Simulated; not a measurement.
**LuBi (rocksalt): equation of state**

The task here is to estimate one member of a computed series from the others.

Method: DFT PBE, scalar-relativistic, plane waves, PAW.

3 further runs of the same task are left out: 1 that didn't finish, 2 set aside as unsound or not needed.

## The starting structure

It takes space group Fm-3m (No. 225, cubic). The conventional cell has a = 6.230 Å, b = 6.230 Å, c = 6.230 Å, α = 90.00°, β = 90.00°, γ = 90.00°. Lu (site symmetry m-3m) is surrounded by 6 Bi at 3.12 Å. Bi (site symmetry m-3m) has 6 Lu at 3.12 Å as nearest neighbours.

Coordinates:

```cif
data_structure
_symmetry_space_group_name_H-M 'P 1'
_symmetry_Int_Tables_number 1
_cell_length_a 4.4055
_cell_length_b 4.4055
_cell_length_c 4.4055
_cell_angle_alpha 60.000
_cell_angle_beta 60.000
_cell_angle_gamma 60.000
_cell_volume 60.46
loop_
_atom_site_label
_atom_site_type_symbol
_atom_site_fract_x
_atom_site_fract_y
_atom_site_fract_z
_atom_site_occupancy
Lu1 Lu 0.50000 0.50000 0.50000 1
Bi1 Bi 0.00000 0.00000 0.00000 1
```

This cell comes from an earlier session at PBE: 30.230 Å³/atom at 0.07 GPa, on a 10×10×10 mesh.

Volume factors to run: 0.980, 1.020, 0.960, 1.040, 1.070, 1.100, 0.945.

The first run:

Contents of input.yaml:

```yaml
crystal:
  lattice:
    - [0.0, 3.0942348551, 3.0942348551]
    - [3.0942348551, 0.0, 3.0942348551]
    - [3.0942348551, 3.0942348551, 0.0]
  atoms:
    - { symbol: Lu, position: [0.5, 0.5, 0.5] }
    - { symbol: Bi, position: [0.0, 0.0, 0.0] }
basis:
  ecutwfc: 420
  ecutrho_ratio: 4
kpoints:
  mp_grid: { grid: [10, 10, 10] }
hamiltonian:
  xc: pbe
scf:
  occupations: { method: gaussian, width: 0.05 }
output:
  forces: true
  stress: true
  eigenvalues: true
```

Started as:

```console
$ dft run input.yaml --threads 2 --pin off --max-ram 2662MiB --backend cpu --events-out ev --progress --plain --runs-dir out
```

Steps of the session up to this table: Scaling the volume by 0.980; At 1.020 of the relaxed volume; At 0.960 of the relaxed volume; Scaling the volume by 1.040; Volume × 1.070; Volume × 1.100; Scaling the volume by 0.945.

One of the session's tables, all rows but one given; the rest of the session is left out.

It belongs to the step «Energy and pressure against volume». 

| volume (Å³/atom) | energy (meV/atom) | pressure (GPa) |
| --- | --- | --- |
| 28.567 | 18.07 | 3.61 |
| 29.021 | 9.40 | 2.53 |
| 29.625 | 2.35 | 1.23 |
| 30.230 | 0.00 | 0.07 |
| 30.834 | ? | ? |
| 31.439 | 7.34 | -1.90 |
| 32.346 | 21.58 | -3.11 |
| 33.253 | 42.13 | -4.16 |

**Question.** Estimate the row for volume (Å³/atom) = 30.834.

Worked estimate for «energy (meV/atom)». A straight line through the neighbours (30.230, 0.00) and (31.439, 7.34) gives 0.00 + (7.34 − 0.00) × (30.834 − 30.230) / (31.439 − 30.230) = 3.67; a parabola fitted to 4 rows on both sides gives 1.91.

The run gave: energy (meV/atom): 1.83; pressure (GPa): -0.97. In «energy (meV/atom)» the line misses by +1.84 and the parabola by +0.08.

Timing: 8 of the runs behind this (PBE single point; inputs of 2 atoms) took 1.9 to 13 s of wall time each (median 2.1 s), on 2 threads of Arm Neoverse V2. The hosts were shared with other jobs. The program was a development build.
